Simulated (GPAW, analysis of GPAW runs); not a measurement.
# Hyperfine coupling of the neutral bond-centred H (muonium) in Ge (PBE) (GPAW)

Subject: neutral bond-centred H (muonium) in Ge. Wanted: its hyperfine coupling, in one set-up (PBE, plane waves 500 eV, 32-site cell, PBE lattice, k: the single point 1/4 1/4 1/4 then 2x2x2 shifted). The model is a cell of 32 host atoms with 1 H put in. The isotropic coupling follows from the spin density at the nucleus, the nuclear g-factor and the total spin. A local or semilocal functional is the cheapest first rung.

Measured beforehand: 1H (muon value / 3.1833) (muon value divided by the ratio of moments 3.1833; muon (Mu, light H isotope)), printed as -96.5 MHz: -30.31 MHz, by muon spin resonance (leading '2' in as_printed is a garbled minus sign) (quoted in “Muonium as a hydrogen analogue in silicon and germanium: Quantum effects and hyperfine parameters”, 1999, A. R. Porter, M. D. Towler, and R. J. Needs, quoting earlier work (1988)).

Program: GPAW 26.7.0. Level of theory: GPAW plane-wave PAW DFT, PBE; relaxation of all atoms of a defect supercell. Results are calculated unless marked as measured.

**1. Set-up**

The cell holds 33 atoms: 32 Ge and 1 H. Cell: a = 9.989 Å, b = 9.989 Å, c = 9.989 Å, α = 109.5°, β = 109.5°, γ = 109.5°. It derives from Ge (space group Fd-3m). Nearest the centre at fractional (0.370, 0.508, 0.478): H33 at 0.02 Å, Ge23 at 1.71 Å, Ge11 at 1.72 Å, Ge27 at 2.98 Å, Ge8 at 3.03 Å, Ge2 at 3.10 Å, Ge32 at 3.20 Å, Ge26 at 3.27 Å.

The host's primitive cell comes from a first run (GPAW plane-wave PAW DFT, PBE; relaxation of cell and atoms of a defect-free cell): vectors of 4.078, 4.078 and 4.078 Å. That is 23.98 Å³ an atom, 5.9 % over the diffraction cell's volume. The supercell is built on it.

**2. Relaxation, charge 0**

Every later number rests on the structure around the defect, so the atoms are relaxed at the host's lattice first.

run.py

```python
import numpy as np
from ase.io import read, write
from ase.parallel import parprint, world
from gpaw import GPAW, PW
from ase.optimize import BFGS

atoms = read('POSCAR')
magmoms = np.zeros(len(atoms))
magmoms[[32, 22, 10, 26]] = 1 / 4
atoms.set_initial_magnetic_moments(magmoms)
calc = GPAW(mode=PW(500),
            xc='PBE',
            kpts=[[0.25, 0.25, 0.25]],
            occupations={'name': 'fermi-dirac', 'width': 0.01, 'fixmagmom': True},
            nbands=73,
            convergence={'density': 1e-05, 'forces': 0.001},
            maxiter=150,
            symmetry='off',
            txt='gpaw.txt')
atoms.calc = calc
opt = BFGS(atoms, trajectory='relax.traj', logfile='-')
done = opt.run(fmax=0.02, steps=80)
parprint('Converged:', done)
energy = atoms.get_potential_energy()
forces = atoms.get_forces()
parprint(f'Energy: {energy:.6f} eV, largest force {np.linalg.norm(forces, axis=1).max():.4f} eV/A')
calc.write('gs.gpw')
write('final.xyz', atoms)
parprint('Moments:', atoms.get_magnetic_moments().round(3))
for s in range(calc.get_number_of_spins()):
    parprint('Levels (eV), spin', s, calc.get_eigenvalues(kpt=0, spin=s)[-16:].round(3))
```

POSCAR

```
Ge H 
 1.0000000000000000
    -5.7673364684285007    5.7673364684285016    5.7673364684285007
     5.7673364684285016   -5.7673364684285007    5.7673364684285007
     5.7673364684285007    5.7673364684284998   -5.7673364684285024
 Ge  H  
  32   1
Direct
  0.0022104820461120  0.0011203583159971  0.5019768047314463
  0.0003085060249460  0.2497474534393804  0.2480698048861250
 -0.0005702900205267  0.4984892351671265  0.0008736372645061
  0.0002381272878849  0.7503623955965804  0.7521795989464480
  0.2478009466050612 -0.0015034666249541  0.2479660564622053
  0.2483214874362382  0.2501303295007118  0.0006217646676324
  0.2510740499368476  0.5003891582628517  0.7522821901269670
  0.2497006792939414  0.7513899706578904  0.4990064389198581
  0.5004905818036318  0.0016786283713876  0.0021450142880768
  0.4986246453082676  0.2475567869314350  0.7486375802889937
  0.5464368403465721  0.5015996678250860  0.5018665756247751
  0.4999409146738106  0.7492862220158155  0.2516371273951260
  0.7514477535933625  0.0014510090795079  0.7524295565732272
  0.7505384915856135  0.2486392395957161  0.4985202832982051
  0.7519039448565447  0.5002004536223862  0.2496575029340907
  0.7503091879132728  0.7480787638115833 -0.0008757907019060
 -0.0008472720059221 -0.0024084298852200  0.2487465882392184
 -0.0022369828054014  0.2484392829264064 -0.0019720607885622
 -0.0017029114375427  0.4977109803452512  0.7481811778129158
  0.0009903428082604  0.7485708212841876  0.4996026433094298
  0.2521842168365240  0.0009536892171165  0.0019465188726492
  0.2495418683270241  0.2509535943669767  0.7485448581958833
  0.2071877952056742  0.5004620199802345  0.5022677215869754
  0.2487564613667403  0.7501046115062378  0.2480364923674114
  0.4999138256459723 -0.0011344644500997  0.7478770643726120
  0.5010146996863099  0.2517026755705135  0.4994732766211125
  0.5009457580924539  0.4995029296496483  0.2485445753045765
  0.4994471844276893  0.7516385107527835 -0.0003765749185869
  0.7476292353507246 -0.0010038927467742  0.4993570510979692
  0.7521517423707501  0.2502585405751079  0.2513762190299965
  0.7512643540946823  0.4999733652279450 -0.0011864963808692
  0.7496809786426302  0.7506369291816419  0.7482683426813086
  0.3694171173488028  0.5053380156089317  0.4764587298882773
```

Run with:

```console
OMP_NUM_THREADS=1 mpirun -n 4 gpaw python run.py > stdout
```

Output:

```text
__  _  _
 | _ |_)|_||  |
 |__||  | ||/\| - 26.7.0

Input parameters:
  mode=PW(ecut=500.0),
  convergence={'density': 1e-05, 'forces': 0.001},
  kpts=KPoints(kpts=array([[0.25, 0.25, 0.25]])),
  maxiter=150,
  nbands=73,
  occupations=Occupations(name='fermi-dirac', width=0.01, fixmagmom=True),
  symmetry=Symmetry(point_group=False, time_reversal=False),
  xc=XC(name='PBE')

Diagonalizing LCAO Hamiltonian
Converting LCAO to pw mode

                Ge
             Ge
                  Ge
               Ge  Ge        Ge
                    Ge Ge
                 Ge GeGe Ge
           Ge         Ge
                Ge        Gee Ge
             Ge         Ge
                  Ge Ge     Ge  Ge
                   Ge        Ge  Ge
                       Ge            Ge
                    Ge             Ge
                         Ge

Atoms  # Å, Bohr magnetons
|    | symbol |         x |         y |         z |    initial magnetic moments |
|----|--------|-----------|-----------|-----------|-----------------------------|
|  0 |     Ge |  2.888782 |  2.901356 | -2.875859 | ( 0.0000,  0.0000,  0.0000) |
|  1 |     Ge |  2.869300 | -0.007896 |  0.011455 | ( 0.0000,  0.0000,  0.0000) |
|  2 |     Ge |  2.883283 | -2.873206 |  2.866628 | ( 0.0000,  0.0000,  0.0000) |
|  3 |     Ge |  8.664292 |  0.011854 | -0.009107 | ( 0.0000,  0.0000,  0.0000) |
|  4 |     Ge | -0.007719 |  2.867926 | -0.009623 | ( 0.0000,  0.0000,  0.0000) |
|  5 |     Ge |  0.014018 | -0.006846 |  2.871153 | ( 0.0000,  0.0000,  0.0000) |
|  6 |     Ge |  5.776549 |  2.900780 | -0.004723 | ( 0.0000,  0.0000,  0.0000) |
|  7 |     Ge |  5.771349 | -0.015473 |  2.895689 | ( 0.0000,  0.0000,  0.0000) |
|  8 |     Ge | -2.864445 |  2.889187 |  2.883808 | ( 0.0000,  0.0000,  0.0000) |
|  9 |     Ge |  2.869652 |  5.765638 | -0.014165 | ( 0.0000,  0.0000,  0.0000) |
| 10 |     Ge |  2.635842 |  3.153024 |  3.149946 | ( 0.0000,  0.0000,  0.2500) |
| 11 |     Ge |  2.889334 |  0.013218 |  5.753437 | ( 0.0000,  0.0000,  0.0000) |
| 12 |     Ge |  0.014031 |  8.664998 |  0.002706 | ( 0.0000,  0.0000,  0.0000) |
| 13 |     Ge | -0.019488 |  5.769756 |  2.887460 | ( 0.0000,  0.0000,  0.0000) |
| 14 |     Ge | -0.011800 |  2.891518 |  5.781449 | ( 0.0000,  0.0000,  0.0000) |
| 15 |     Ge | -0.017915 |  0.007813 |  8.646758 | ( 0.0000,  0.0000,  0.0000) |
[...]
| 32 |      H |  3.531799 |  1.963996 |  2.297109 | ( 0.0000,  0.0000,  0.2500) |

Unit cell  # Å
| periodic |         x |         y |         z |  lengths |     angles |
|----------|-----------|-----------|-----------|----------|------------|
|      yes | -5.767336 |  5.767336 |  5.767336 | 9.989320 | 109.471221 |
|      yes |  5.767336 | -5.767336 |  5.767336 | 9.989320 | 109.471221 |
|      yes |  5.767336 |  5.767336 | -5.767336 | 9.989320 | 109.471221 |

Number of symmetries: 1
Symmetry operations  # r_c * U_cc + t_c -> r_c
|   | kind |            matrix            |
|---|------|------------------------------|
| 0 |  E   |  1, 0, 0,  0, 1, 0,  0, 0, 1 |

BZ-sampling:
  Number of BZ points: 1
  Number of IBZ points: 1

K-points  # in reciprocal-cell coordinates
|   |                                coordinates |     weight |
|---|--------------------------------------------|------------|
| 0 | (  0.25000000,   0.25000000,   0.25000000) | 1.00000000 |

Plane wave coefficients: 19512
Cutoff: 500.0 eV

Spin-components: 2 (collinear spins)
Bands:           73
Projectors:      163
Spin-degeneracy: 1
Datatype:        complex128

Density:
  Valence electrons: 129.0
  Components: 2
  Grid points: [54 54 54]
  Charge: 0.0  # |e|

Potential:
  Grid points: [54 54 54]

species:
  Ge:
    name:    Germanium
    Z:       32.0
    valence: 4
    core:    28
    charge:  0.0  # [|e|]
    compensation charges:
      type: gauss
      rc: 0.32  # [Å]
      lmax: 2
    cutoffs:
      filter: 1.77  # [Å]
      core: 3.42  # [Å]
    projectors
    | kind |    occ | energy [eV] | rcut [Å] |
    |------|--------|-------------|----------|
    |   4s |  2.000 |     -11.726 |    1.005 |
    |   4p |  2.000 |      -3.896 |    1.005 |
    |    s |        |      15.485 |    1.005 |
    |    p |        |      23.315 |    1.005 |
    |    d |        |       0.000 |    1.005 |

    Using partial waves for Ge as LCAO basis

  H:
    name:    Hydrogen
    Z:       1.0
    valence: 1
    core:    0
    charge:  0.0  # [|e|]
    compensation charges:
      type: gauss
      rc: 0.15  # [Å]
      lmax: 2
    cutoffs:
      filter: 0.85  # [Å]
      core: 0.53  # [Å]
    projectors
    | kind |    occ | energy [eV] | rcut [Å] |
    |------|--------|-------------|----------|
    |   1s |  1.000 |      -6.494 |    0.476 |
    |    s |        |      20.717 |    0.476 |
    |    p |        |       0.000 |    0.476 |

    Using partial waves for H as LCAO basis

Reference energy: -1827136.901442  # eV

eigensolver:
  PPCG
  Converge bands: occupied
  niter=2

density mixing:
  MSR1-Mixer
  Pratt-step length: 0.05
  Maximum mixing coefficient: 0.75
  Old densities: 10
  SVD Regularization: 0.005
  Good broyden scale: 1.0
  Trust region scale: 1.0
  Backstep threshold: 4.0
  History deletion threshold: 6.0
  Fourier metric: weight=20.0, sigma=0.015

occupation numbers:
  Fixed magnetic moment: 1.000
  Fermi-Dirac:
    width: 0.0100  # eV

poisson solver:
  ecut: 4000.0  # eV

xc functional:
  name: PBE with 2 nearest neighbor stencil

Initialization done in: 3.531 s

convergence criteria:
- Maximum integral of absolute [dens]ity change: 1e-05 electrons / valence electron
- Maximum change in the atomic [forces] across last 2 cycles: 0.001 eV/Ang OR
Maximum error relative to the maximum force is below inf
- Maximum [total energy] change in last 3 cyles: 0.0005 eV / valence electron
- Maximum integral of absolute [eigenst]ate change: 4e-08 eV^2 / valence electron
maximum number of iterations: 150

SCF iterations
|iter     | |      energy | eigst |  dens |force |  magmom |
|---------|-|-------------|-------|-------|------|---------|
|iter:   1| | -143.420373 | -0.39 |       |      |  +0.9895|
|iter:   2| | -143.388782 | -2.46 | -0.86 |      |  +0.9900|
|iter:   3| | -142.788454 | -2.19 | -0.88 |      |  +0.9973|
|iter:   4| | -142.857134 | -2.45 | -1.49 |      |  +0.9995|
|iter:   5| | -142.787448 | -2.77 | -1.89 |      |  +0.9996|
|iter:   6| | -142.787459 | -4.02 | -2.28 |      |  +0.9999|
|iter:   7| | -142.787623c| -4.69 | -2.66 |      |  +1.0000|
|iter:   8| | -142.787733c| -5.29 | -2.96 |      |  +1.0000|
|iter:   9| | -142.787775c| -6.06 | -3.29 |      |  +1.0000|
[...]
| periodic |         x |         y |         z |  lengths |     angles |
|----------|-----------|-----------|-----------|----------|------------|
|      yes | -5.767336 |  5.767336 |  5.767336 | 9.989320 | 109.471221 |
|      yes |  5.767336 | -5.767336 |  5.767336 | 9.989320 | 109.471221 |
|      yes |  5.767336 |  5.767336 | -5.767336 | 9.989320 | 109.471221 |

Initialization done in: 1.781 s

convergence criteria:
- Maximum integral of absolute [dens]ity change: 1e-05 electrons / valence electron
- Maximum change in the atomic [forces] across last 2 cycles: 0.001 eV/Ang OR
Maximum error relative to the maximum force is below inf
- Maximum [total energy] change in last 3 cyles: 0.0005 eV / valence electron
- Maximum integral of absolute [eigenst]ate change: 4e-08 eV^2 / valence electron
maximum number of iterations: 150

SCF iterations
|iter     | |      energy | eigst |  dens |force |  magmom |
|---------|-|-------------|-------|-------|------|---------|
|iter:   1| | -143.065990c| -5.61 |       |      |  +1.0003|
|iter:   2| | -143.065978c| -7.17 | -3.59 |      |  +1.0003|
|iter:   3| | -143.065956c| -6.55 | -3.66 |      |  +1.0002|
|iter:   4| | -143.065953c| -7.42c| -3.97 |      |  +1.0001|
|iter:   5| | -143.065953c| -7.53c| -4.23 |      |  +1.0001|
|iter:   6| | -143.065953c| -7.83c| -4.56 |      |  +1.0000|
|iter:   7| | -143.065953c| -8.34c| -4.77 |      |  +1.0000|
|iter:   8| | -143.065953c| -8.86c| -5.16c|-1.88 |  +1.0000|
|iter:   9| | -143.065953c| -9.30c| -5.49c|-3.82c|  +1.0000|

Converged in 9 steps
SCF loop duration: 28.436 s (3.160 s/step)
Energy contributions relative to reference atoms: (reference = -1827136.901442)

Energy contributions:
  Kinetic:         345.589963
  Coulomb:        -308.918968
  Zero:              0.121577
  External:          0.000000
  Xc:             -179.858525
  Entropy:          -0.000000
  Spinorbit:         0.000000
  ----------------------------
  Free energy:    -143.065953
  Extrapolated:   -143.065953

dipole moment: (39.739461, 258.190831, -39.713502)  # |e|*Ang

Total magnetic moment: (0.000000, 0.000000, 1.000000)

Local magnetic moments
|        x |        y |         z |
|----------|----------|-----------|
[...]
Fermi levels: 5.719, 5.102
Eigenvalues  # (at kpt = [0.250, 0.250, 0.250])
| band index |      eig [eV] | occ [0-1] |      eig [eV] | occ [0-1] |
|------------|---------------|-----------|---------------|-----------|
[...]
|        ... |               |           |               |           |
[...]
Gap: 0.167 eV
Transition (v -> c):
  (s=0, k=0, n=64, [0.25, 0.25, 0.25]) -> (s=1, k=0, n=64, [0.25, 0.25, 0.25])
No difference between direct/indirect transitions

Forces  # eV/Ang
|        x |        y |        z |
|----------|----------|----------|
[...]
Ge
             Ge
                  Ge
               Ge  Ge         Ge
                 Ge Ge Ge
                    GeGe Ge
           Ge         Ge
                Ge        Gee Ge
             Ge         Ge
                  Ge Ge     Ge  Ge
                   Ge        Ge  Ge
                       Ge            Ge
                     Ge            Ge
                         Ge

Atoms  # Å, Bohr magnetons
|    | symbol |         x |         y |         z |    initial magnetic moments |
|----|--------|-----------|-----------|-----------|-----------------------------|
[...]
| 24 |     Ge |  1.449286 |  7.211547 | -1.441948 | ( 0.0000,  0.0000,  0.0040) |
| 25 |     Ge |  1.378393 |  4.381468 |  1.430157 | ( 0.0000,  0.0000,  0.0035) |
| 26 |     Ge |  1.373775 |  1.421500 |  4.393732 | ( 0.0000,  0.0000,  0.0035) |
| 27 |     Ge |  1.447239 | -1.450932 |  7.219846 | ( 0.0000,  0.0000,  0.0040) |
| 28 |     Ge | -1.454614 |  7.211509 |  1.452583 | ( 0.0000,  0.0000,  0.0115) |
| 29 |     Ge | -1.438371 |  4.292243 |  4.300217 | ( 0.0000,  0.0000,  0.0166) |
| 30 |     Ge | -1.459138 |  1.446073 |  7.226687 | ( 0.0000,  0.0000,  0.0114) |
| 31 |     Ge |  4.336688 |  4.381956 |  4.389766 | ( 0.0000,  0.0000,  0.0035) |
| 32 |      H |  3.598307 |  2.151931 |  2.171622 | ( 0.0000,  0.0000, -0.0026) |

Unit cell  # Å
| periodic |         x |         y |         z |  lengths |     angles |
|----------|-----------|-----------|-----------|----------|------------|
|      yes | -5.767336 |  5.767336 |  5.767336 | 9.989320 | 109.471221 |
|      yes |  5.767336 | -5.767336 |  5.767336 | 9.989320 | 109.471221 |
|      yes |  5.767336 |  5.767336 | -5.767336 | 9.989320 | 109.471221 |

Initialization done in: 1.778 s

convergence criteria:
- Maximum integral of absolute [dens]ity change: 1e-05 electrons / valence electron
- Maximum change in the atomic [forces] across last 2 cycles: 0.001 eV/Ang OR
Maximum error relative to the maximum force is below inf
- Maximum [total energy] change in last 3 cyles: 0.0005 eV / valence electron
- Maximum integral of absolute [eigenst]ate change: 4e-08 eV^2 / valence electron
maximum number of iterations: 150

SCF iterations
|iter     | |      energy | eigst |  dens |force |  magmom |
|---------|-|-------------|-------|-------|------|---------|
|iter:   1| | -143.066087c| -5.71 |       |      |  +1.0002|
|iter:   2| | -143.066074c| -7.25 | -3.61 |      |  +1.0002|
|iter:   3| | -143.066051c| -6.55 | -3.69 |      |  +1.0002|
|iter:   4| | -143.066049c| -7.48c| -4.04 |      |  +1.0001|
|iter:   5| | -143.066049c| -7.62c| -4.30 |      |  +1.0001|
|iter:   6| | -143.066049c| -7.95c| -4.62 |      |  +1.0000|
|iter:   7| | -143.066049c| -8.49c| -4.86 |      |  +1.0000|
|iter:   8| | -143.066049c| -8.99c| -5.23c|-1.85 |  +1.0000|
|iter:   9| | -143.066049c| -9.44c| -5.64c|-3.99c|  +1.0000|

Converged in 9 steps
SCF loop duration: 28.460 s (3.162 s/step)
Energy contributions relative to reference atoms: (reference = -1827136.901442)

Energy contributions:
  Kinetic:         345.594357
  Coulomb:        -308.923027
  Zero:              0.121575
  External:          0.000000
  Xc:             -179.858953
  Entropy:          -0.000000
  Spinorbit:         0.000000
  ----------------------------
  Free energy:    -143.066049
  Extrapolated:   -143.066049

dipole moment: (39.773023, 258.191978, -39.752071)  # |e|*Ang

Total magnetic moment: (0.000000, 0.000000, 1.000000)

Local magnetic moments
|        x |        y |         z |
|----------|----------|-----------|
[...]
Fermi levels: 5.719, 5.102
Eigenvalues  # (at kpt = [0.250, 0.250, 0.250])
| band index |      eig [eV] | occ [0-1] |      eig [eV] | occ [0-1] |
|------------|---------------|-----------|---------------|-----------|
[...]
|        ... |               |           |               |           |
[...]
|         65 |         5.862 |     0.000 |         5.916 |     0.000 |
|         66 |         5.928 |     0.000 |         5.943 |     0.000 |
|         67 |         5.929 |     0.000 |         5.943 |     0.000 |
|         68 |         6.182 |     0.000 |         6.296 |     0.000 |
|         69 |         6.618 |     0.000 |         6.666 |     0.000 |
|         70 |         6.728 |     0.000 |         6.754 |     0.000 |
|         71 |         6.735 |     0.000 |         6.761 |     0.000 |
|         72 |         6.736 |     0.000 |         6.762 |     0.000 |

Gap: 0.167 eV
Transition (v -> c):
  (s=0, k=0, n=64, [0.25, 0.25, 0.25]) -> (s=1, k=0, n=64, [0.25, 0.25, 0.25])
No difference between direct/indirect transitions

Forces  # eV/Ang
|        x |        y |        z |
|----------|----------|----------|
[...]
| -0.00660 |  0.00627 | -0.00069 |  # Ge  25
|  0.00240 |  0.00970 | -0.00303 |  # Ge  26
|  0.00040 |  0.00205 | -0.00218 |  # Ge  27
| -0.00074 |  0.00754 |  0.00312 |  # Ge  28
|  0.00418 | -0.00189 |  0.00197 |  # Ge  29
|  0.00728 | -0.00263 | -0.01163 |  # Ge  30
|  0.00024 |  0.00789 |  0.00514 |  # Ge  31
|  0.00055 |  0.00086 | -0.00133 |  # H   32

# Writing to gs.gpw (mode='')
```

The job ended after 16 min (4 MPI ranks of Arm Neoverse V1, shared host; peak memory 1.8 GiB; 65 min of CPU time).

[end of part 1 of 2]

[Logs are printed without paths, hosts, clocks, repeated set-up lines and the standing remarks that a program may print on its own settings, such as how far it seeks lower states.]

[Hosts, paths, dates, database ids (printed as entryN), source tags and the programs' standing remarks are cut or masked in the printed files.]

[For some hosts the program warned that the k-mesh of the response run may be too coarse for force constants and the static dielectric constant; such warnings are not shown here.]
